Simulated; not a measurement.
# Ni (fcc type): how the settings move a single-point run

Question: which choices in the input matter for Ni (fcc type)?

Program: an electronic-structure code. Level of theory: reference: DFT, PBEsol, all-electron LAPW, scalar-relativistic. These are calculated values, not measurements.

**1. The structure to begin with**

It takes space group Fm-3m (No. 225, cubic). Conventional cell: a = 3.462 Å, b = 3.462 Å, c = 3.462 Å, α = 90.00°, β = 90.00°, γ = 90.00°. Ni (site symmetry m-3m) has 12 Ni at 2.45 Å as nearest neighbours.

As a file:

```
CELL_PARAMETERS angstrom
-1.73121 1.73121 0.00000
0.00000 0.00000 3.46243
1.73121 1.73121 0.00000
ATOMIC_POSITIONS crystal
Ni 0.00000 0.00000 0.00000
Ni 0.50000 0.50000 0.50000
```

**2. The reference run**

input.yaml reads:

```yaml
crystal:
  lattice:
    - [-1.7312125197, 1.7312125197, 0.0]
    - [0.0, 0.0, 3.4624250394]
    - [1.7312125197, 1.7312125197, 0.0]
  atoms:
    - { symbol: Ni, position: [0.0, 0.0, 0.0], spin: 1.0 }
    - { symbol: Ni, position: [0.5, 0.5, 0.5], spin: 1.0 }
magnetization:
  spin_polarized: true
kpoints:
  mp_grid: { grid: [15, 11, 15] }
scf:
  occupations: { method: fermi_dirac, width: 0.05 }
hamiltonian:
  xc: pbesol
  pseudopotentials: { kind: all_electron, lapw: { basis_error: 0.001 } }
output:
  forces: true
  stress: true
  eigenvalues: true
```

Started as:

```sh
$ dft run input.yaml --threads 3 --pin off --max-ram 9216MiB --backend cpu --events-out ev --progress --plain --runs-dir out
```

**3. Changed: occupations.method tetrahedron, hubbard.sites [{species: Ni, l: d, u_eff: 1.0}], hubbard.double_counting amf, width left out**

Changes to input.yaml since step 2:

```diff
@@ -13,3 +13,3 @@
 scf:
-  occupations: { method: fermi_dirac, width: 0.05 }
+  occupations: { method: tetrahedron }
 hamiltonian:
@@ -17,2 +17,3 @@
   pseudopotentials: { kind: all_electron, lapw: { basis_error: 0.001 } }
+  hubbard: { sites: [{ species: Ni, l: d, u_eff: 1.0 }], double_counting: amf }
 output:
```

Q: Predict the outcome of this session. Wanted: for each run, ending; energy change; pressure; abs. moment; force.

As calculated:

| run | ending | energy change | pressure (GPa) | abs. moment (μB) | force (eV/Å) | cycles | time |
| --- | --- | --- | --- | --- | --- | --- | --- |
| reference | converged | 0 | 0.2 | 1.42 | 0.00 | 8 | 50 s |
| 1: occupations.method tetrahedron, hubbard.sites [{species: Ni, l: d, u_eff: 1.0}], hubbard.double_counting amf, width left out | converged | -8.2 meV/atom (σ→0) (U changed: no physical gain or loss) | 0.1 | 1.39 | 0.00 | 14 | 84 s |

Residual by cycle in the longest SCF loop of each run; runs are numbered as in the table. The quantity is the density residual dr2, in eV.

```
cycle  reference    run 1
    1    0.00342  0.00305
    2    0.00227  0.00224
    3     7.5e-5   7.5e-4
    5     6.4e-6   2.4e-5
    6     8.9e-8   9.5e-7
    7    2.6e-10   1.0e-6
    8    6.2e-12   1.4e-6
    9          -   7.8e-7
   10          -   1.0e-5
   12          -   3.1e-8
   13          -  4.9e-10
   14          -  8.6e-11
```

What this shows: Changing the smearing and Hubbard U moves the energy by -8.2 meV/atom (σ→0 values). The U term adds an energy of its own, so the shift says nothing about which run is better. Cost: 14 SCF cycles against 8, 84 s against 50 s. A changed U is a change of model: its shifts are not errors of convergence.

Hardware for the timed runs behind this: 3 threads of Intel Xeon Platinum 8488C (Sapphire Rapids). The hosts were shared, and the program was a development build.
